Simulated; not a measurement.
A relaxed cell of Ni3Pt is given with its symmetry left out. The cell was found from a structure generator's guess, not taken from experiment.

All numbers below come from DFT PBE, scalar-relativistic, plane waves, PAW. Cutoff 420 eV, Γ-centred mesh, Gaussian smearing, collinear spin.

```cif
data_structure
_symmetry_space_group_name_H-M 'P 1'
_symmetry_Int_Tables_number 1
_cell_length_a 2.6383
_cell_length_b 2.6383
_cell_length_c 8.2748
_cell_angle_alpha 90.000
_cell_angle_beta 90.000
_cell_angle_gamma 120.000
_cell_volume 49.88
loop_
_atom_site_label
_atom_site_type_symbol
_atom_site_fract_x
_atom_site_fract_y
_atom_site_fract_z
_atom_site_occupancy
Ni1 Ni 0.33333 0.66667 0.73446 1
Ni2 Ni 0.33333 0.66667 0.26554 1
Ni3 Ni 0.66667 0.33333 0.50000 1
Pt1 Pt 0.66667 0.33333 0.00000 1
```

The zero of energy is the elements' standard structures at the same level; no fitted shifts are applied.

(1) Find its symmetry and describe it.

(2) What is its formation energy per atom?

(3) Is it a metal?

(4) Which magnetic moments does it keep?

## Answers

(1) P-6m2 (No. 187), with Ni and Pt ordered on hcp sites. Conventional cell: a = 2.638 Å, c = 8.275 Å. Ni on a site of symmetry 3m has 3 Ni at 2.47 Å, 6 Ni at 2.64 Å and 3 Pt at 2.67 Å; around Ni on a site of symmetry -6m2 lie 6 Ni at 2.47 Å and 6 Ni at 2.64 Å; around Pt lie 6 Pt at 2.64 Å and 6 Ni at 2.67 Å.

(2) +0.06 eV/atom. It can't be a ground state, since the elements alone are lower.

(3) Yes, bands cross the Fermi level on the 18×18×6 mesh.

(4) 0.59 μB per atom net, the space between the atoms included; by site: Ni 0.8 (×3); Pt 0.2 μB.

The last run used collinear spin, an 18×18×6 mesh (in the run's order of axes) for its 4-atom cell and Gaussian smearing of 0.10 eV. These runs have no spin–orbit coupling, which can matter for Pt. The magnetic state reached may not be the lowest. Symmetry constrained the relaxation, so the result can be a saddle point.

Wall times with 4 atoms in the input, where recorded: PBE single point, 4 s; PBE cell relaxation (2 runs), 13 s to 2.3 min each. They ran on 4 threads of Arm Neoverse V1. Launch command: `dft run input.yaml --threads 4 --pin off --max-ram 8192MiB --backend cpu --events-out ev --progress --plain --runs-dir out`. Each time covers all that its run computed. The hosts were shared, so the times are rough. The program was a development build.
